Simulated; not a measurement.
# CaCl2: a single-point run

The task is a single-point run on CaCl2. The structure is shown as the input types it. The cell is built on a prototype (fluorite) and needn't be the phase found in nature.

Program: an electronic-structure code. Level of theory: density functional or hybrid calculation with the settings of its input, plane waves (as first typed). These are calculated values, not measurements.

4 further runs of the same task are left out: 4 that didn't finish.

## 1. The starting structure

Symmetry: Fm-3m, No. 225, cubic system. Conventional cell: a = 6.701 Å, b = 6.701 Å, c = 6.701 Å, α = 90.00°, β = 90.00°, γ = 90.00°. Around Ca (site symmetry m-3m) lie 8 Cl at 2.90 Å. Cl (site symmetry -43m) is surrounded by 4 Ca at 2.90 Å.

As a file:

```cif
data_structure
_symmetry_space_group_name_H-M 'Fm-3m'
_symmetry_Int_Tables_number 225
_cell_length_a 6.7008
_cell_length_b 6.7008
_cell_length_c 6.7008
_cell_angle_alpha 90.000
_cell_angle_beta 90.000
_cell_angle_gamma 90.000
_cell_volume 300.87
loop_
_atom_site_label
_atom_site_type_symbol
_atom_site_symmetry_multiplicity
_atom_site_Wyckoff_symbol
_atom_site_fract_x
_atom_site_fract_y
_atom_site_fract_z
_atom_site_occupancy
Ca1 Ca 4 a 0.00000 0.00000 0.00000 1
Cl1 Cl 8 c 0.25000 0.75000 0.75000 1
```

## 2. The run

input.yaml reads:

```yaml
crystal:
  lattice:
    - [0.0, 3.3503928114, 3.3503928114]
    - [3.3503928114, 0.0, 3.3503928114]
    - [3.3503928114, 3.3503928114, 0.0]
  atoms:
    - { symbol: Ca, position: [0.0, 0.0, 0.0] }
    - { symbol: Cl, position: [0.25, 0.25, 0.25] }
    - { symbol: Cl, position: [0.75, 0.75, 0.75] }
kpoints:
  mp_grid: { grid: [4, 4, 4] }
hamiltonian:
  xc: r2scan
scf:
  occupations: { method: fixed }
  n_extra_bands: 4
  max_iter: 85
output:
  forces: true
  stress: true
  eigenvalues: true
basis:
  ecutwfc: 80
```

Started as:

```
$ dft run input.yaml --threads 4 --pin off --max-ram 3686MiB --backend cpu --events-out ev --progress --plain --runs-dir out
```

What happens when this is run?

The run converged and reported no error, with warnings (cutoff below recommended). Its log warns: «basis.ecutwfc = 80 eV is below the records' recommended 500 eV ...»

Look at the input: basis.ecutwfc is 80. The cutoff lies far under what these potentials need. The potentials' recommended cutoff is 500 eV.

To check: delete basis.ecutwfc (the default then holds).

Of two timed runs behind this (inputs of 3 atoms), the shorter took 0.28 s of wall time and the longer 0.72 s, on 4 threads (processor not recorded). For example: r2SCAN single point, 0.72 s. The program was a development build.
